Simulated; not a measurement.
The numbers come from plane-wave PAW DFT: PBE, no spin polarisation, 420 eV, 4×4×4 (shifted by 0.5, 0, 0 steps) k points, fermi-dirac occupations (width 0.1 eV). Nothing was relaxed.

Computed maps in the lattice plane spanned by a (left to right, 5.51 Å, 17 points from zero) and b (bottom to top, 5.43 Å, 16 points from zero), 89° apart, at height 0.005 along c. The fields are smooth PAW ones with compensation charges, not the true ones near nuclei.

Valence density. Digits on a logarithmic scale: 0 up to 0.03 e/Å³, each further digit a factor of 1.6, 9 from 1.3 e/Å³ up:
```
99976665422234579
99768998632345667
65579999743579986
54479999754699998
53358999765799998
53246788987789997
43345689999778875
34677799999765543
46999999999754322
58999989998776432
58999977778998643
46999865579999854
56676543469999965
99754322358999868
99964321245777679
99975433223444589
```

Problem. The cell is Sr2CuTeO6. Which atoms lie within 0.2 Å of this plane, and where (fractions of a and b)?

Solution. O at (0.18, 0.33), O at (0.35, 0.80), O at (0.81, 0.70), O at (0.70, 0.20), Cu at (0.02, 0.00), Te at (0.50, 0.50). The whole cell:
```
O Sr Cu Te
1.0
     0.06207    5.50914    0.03007
     5.42815    0.06207    0.00851
     2.73847    2.76216   -4.32982
O Sr Cu Te
6 2 1 1
Direct
  0.17619 0.33330 0.03341
  0.34670 0.79639 0.96892
  0.81344 0.69749 0.00472
  0.70121 0.20319 0.00487
  0.25576 0.27293 0.46837
  0.73573 0.70908 0.54758
  0.75151 0.26554 0.49719
  0.22477 0.75027 0.50019
  0.01988 0.00037 0.01022
  0.49859 0.49509 0.97890
```

Origin: a strained cell with displaced atoms, so it need not be a known compound. Caveats: many states at the Fermi level without spin polarisation, so a magnetic state may lie lower; the k mesh is coarse if the cell is a metal; atoms or cell far from equilibrium.

Cost: the run behind this (10 atoms in its input) needed 50 s on 2 threads (processor not recorded). The program was a development build.
